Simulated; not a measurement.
**Two states of Cs₂CuF₆**

```
F Cs Cu
1.0
     6.25664    0.00000    0.00000
    -3.08345   -5.52471    0.00000
     0.00000    0.00000   15.34028
F Cs Cu
6 2 1
Direct
  0.96172 0.03083 0.23765
  0.69693 0.29157 0.10189
  0.95697 0.42433 0.23888
  0.09174 0.30063 0.10360
  0.70075 0.90450 0.09953
  0.55760 0.03133 0.23273
  0.49001 0.50325 0.25099
  0.16743 0.83181 0.08510
  0.83498 0.16620 0.16798
```

The numbers come from plane-wave PAW DFT: r2SCAN, 500 eV, 4×3×1 (shifted by 0.5, 0, 0 steps) k points, fermi-dirac occupations (width 0.1 eV). Nothing was relaxed.

State A: no moments (no spin polarisation). State B: Cu9 up (collinear spin).

Problem. Which state is lower, and how do they differ?

Solution. State B is lower by 30.1 meV an atom at zero smearing; in free energy at this smearing B lies -25.1 meV an atom from A.

| state | free energy (meV/atom) | largest moment in a small sphere (μB) | net moment (μB/cell) | gap on mesh (eV) | pressure (GPa) | largest force (eV/Å) |
| --- | --- | --- | --- | --- | --- | --- |
| A | 25.1 | 0.00 | 0.00 | metal | 0.9 | 2.34 |
| B | 0.0 | 0.60 | 1.00 | 0.06 (under the smearing) | 0.9 | 2.25 |

Origin: a slab in vacuum, so it need not be a known compound. Caveats: the exchange-correlation potential is rough where the density is thin; the Fermi level lies in a narrow band between gaps, which spin or distortion may split; the k mesh is coarse if the cell is a metal; atoms or cell far from equilibrium; stress is the mean over slab and vacuum; odd electron count without spin polarisation, so a magnetic state may lie lower.

Of two timed runs behind this (inputs of 9 atoms), the shorter took 63 s of wall time and the longer 2.4 min, on 2 threads (processor not recorded). The program was a development build.
